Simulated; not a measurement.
An input:

```yaml
crystal:
  lattice:
    - [2.2178908173, -3.7419137528, 0.0]
    - [2.2178908173, 3.7419137528, 0.0]
    - [0.0, 0.0, 4.4249628129]
  atoms:
    - { symbol: Ga, position: [0.8443628362, 0.1556371638, 0.0859373133] }
    - { symbol: Ga, position: [0.6556371638, 0.3443628362, 0.5859373133] }
    - { symbol: Ga, position: [0.1556371638, 0.8443628362, 0.9140626867] }
    - { symbol: Ga, position: [0.3443628362, 0.6556371638, 0.4140626867] }
hamiltonian:
  xc: lda
  pseudopotentials:
    kind: paw
    paw:
      Ga: "pseudopotentials/Ga.paw"
basis:
  ecutwfc: 420
  fft_grid_basis: typed
kpoints:
  mp_grid: { grid: [8, 8, 7], shift: [0, 0, 0] }
magnetization:
  spin_polarized: false
scf:
  occupations: { method: methfessel_paxton, width: 0.03 }
  lower_state_search: "off"
output:
  stress: true
```

Terminal output

```
Warning: the record states the generating functional pbe (its physics header spells it `PBE`), which answers neither for hamiltonian.xc's functional nor for the lda family's — results may be inconsistent (PPs are generated against a specific XC)
Engine: dft, aarch64-unknown-linux-gnu
Pseudopotentials: kind: paw
Pseudopotential: Ga, paw, valence charge 13, recommended cutoff 420 eV (normal) 
Functional definition: SPW92
  exchange = slater_x
  correlation = pw_c
Crystal: 4 atoms, lattice volume = 73.447 Å³
Basis set: ecut = 420 eV, 1477 PW (Γ)
Bands: 30, of which v1, the nominal top of the filled ones, is band 26 counted from 1 (25 counted from 0)
Symmetry: 8 space group operations
Space group: Cmce (ITA 64), of the structure as read, at distance tolerance 4.2e-5 Å
k-points: 84 of 448
Non-local potential: Ga, projectors of the file, l = 0: 2, l = 1: 2, l = 2: 3, l = 3: 1
PAW form: soft (Blöchl's): semilocal exchange-correlation on the pseudo side does not see the compensation charge
PAW frozen core: Ga, regenerated for the run's functional, and the local potential with it (the file was generated under x = pbe(κ = 0.804, μ = 0.2195149727645171), c = pbe(β = 0.06672455060314922))
PAW one-centre angular grid: Ga, 590 points (default); XC on 64 Gauss nodes
Initial density: superposition of atomic densities (neutral atoms: chi_scale 0, normalization atom), corrected by the library's trained network
Initial wavefunctions: pseudopotential atomic-orbital guess
Functional: x = slater, c = lda
SCF iter   1: F=—  HF=-14827.919102 eV  |F-HF|=—  |Δ(HF+E_count)|=         —  Δρ=5.81e-3  dr2=8.63e-3  ethr=1.77e-3  ⟨swp⟩=5.7  Hψ=9344  notcnv=0
SCF iter   2: F=—  HF=-14827.916554 eV  |F-HF|=—  |Δ(HF+E_count)|=   2.55e-3  S|Δr|=    0.00e0  Δρ=2.59e-3  dr2=2.78e-3  ethr=1.66e-5  ⟨swp⟩=2.0  Hψ=5700  notcnv=0  defer=1
SCF iter   3: F=—  HF=-14827.915957 eV  |F-HF|=—  |Δ(HF+E_count)|=   5.97e-4  S|Δr|=    0.00e0  Δρ=1.40e-3  dr2=7.62e-4  ethr=5.34e-6  ⟨swp⟩=2.0  Hψ=4708  notcnv=0  defer=1
SCF iter   4: F=—  HF=-14827.915738 eV  |F-HF|=—  |Δ(HF+E_count)|=   2.19e-4  S|Δr|=    0.00e0  Δρ=2.29e-4  dr2=3.94e-5  ethr=1.47e-6  ⟨swp⟩=2.8  Hψ=4803  notcnv=0  defer=1
SCF iter   5: F=—  HF=-14827.915721 eV  |F-HF|=—  |Δ(HF+E_count)|=   1.61e-5  S|Δr|=    0.00e0  Δρ=4.12e-5  dr2=1.37e-6  ethr=7.58e-8  ⟨swp⟩=2.0  Hψ=4687  notcnv=0  defer=1
SCF iter   6: F=—  HF=-14827.915722 eV  |F-HF|=—  |Δ(HF+E_count)|=   4.17e-7  S|Δr|=    0.00e0  Δρ=1.45e-5  dr2=2.00e-7  ethr=2.63e-9  ⟨swp⟩=2.1  Hψ=4706  notcnv=0  defer=1
SCF iter   7: F=-14827.915722 eV  HF=-14827.915722 eV  |F-HF|=2.67e-9  |Δ(HF+E_count)|=   7.16e-9  S|Δr|=    0.00e0  Δρ=3.09e-6  dr2=1.02e-8  ethr=1.92e-10  ⟨swp⟩=4.1  Hψ=9467  notcnv=0
SCF 1 converged in 7 iterations: F = -14827.915722 eV  dr2 = 1.02e-8
SCF converged after 7 iterations
Stability not checked: this state was not tested for a lower state beside it, because cold or Methfessel-Paxton smearing, or corrected tetrahedra, fill the levels in a way that the test cannot read (fill_not_monotonic; see scf.lower_state_search)
Free energy (F): -14827.915722 eV
Harris-Foulkes:  -14827.915722 eV  (|F-HF|=2.67e-9)
Internal energy: -14827.915532 eV  (E = F + TS)
E sigma→0 (E₀):  -14827.915674 eV
Entropy (-TS):   -0.000190 eV (-0.047 meV/atom)
Fermi energy:    9.571512 eV
--- Per-component energies (eV) ---
  E_band       = -161.774834
  E_kinetic    = 466.054675
  E_local      = -7431.187345  (includes V_loc(G=0)·N_el)
  E_nonlocal   = 1698.097603
  E_hartree    = 3490.556778
  E_xc         = -278.437586
  E_vxc        = -238.079137  (∫ρ·V_xc dr)
  E_paw        = -7640.832600  (= ΣΔE_a)
  E_vpaw       = -1637.769642  (= ΣTr[D̂ρ^β])
  E_aug_tail   = -0.000475  (compensation charges beyond the density's cutoff)
  E_ewald      = -5139.080502
  E_core_change = 6.913920  (= ΣΔE_core)
  E_smearing   = -0.000190  (= −TS)
  E_closure    = -0.000000  (closes the sum)
  Σ components = -14827.915722   (vs F -14827.915722, Δ=0.00e0)
--- Stress (GPa, compression-positive) ---
       -0.132809       0.000000      -0.000000
        0.000000       0.026417       0.000000
       -0.000000       0.000000       0.002422
  P = ⅓ Tr σ = -0.0347 GPa (-0.347 kbar)
```

Launched by

```sh
dft run input.yaml --threads 2 --pin off --max-ram 5120MiB --backend cpu --events-out ev --progress --plain --runs-dir out
```

On 2 threads of Arm Neoverse V2 (shared host) this took about 4.8 s of wall time and 9.3 s of CPU time, with 0.4 GiB at the peak.
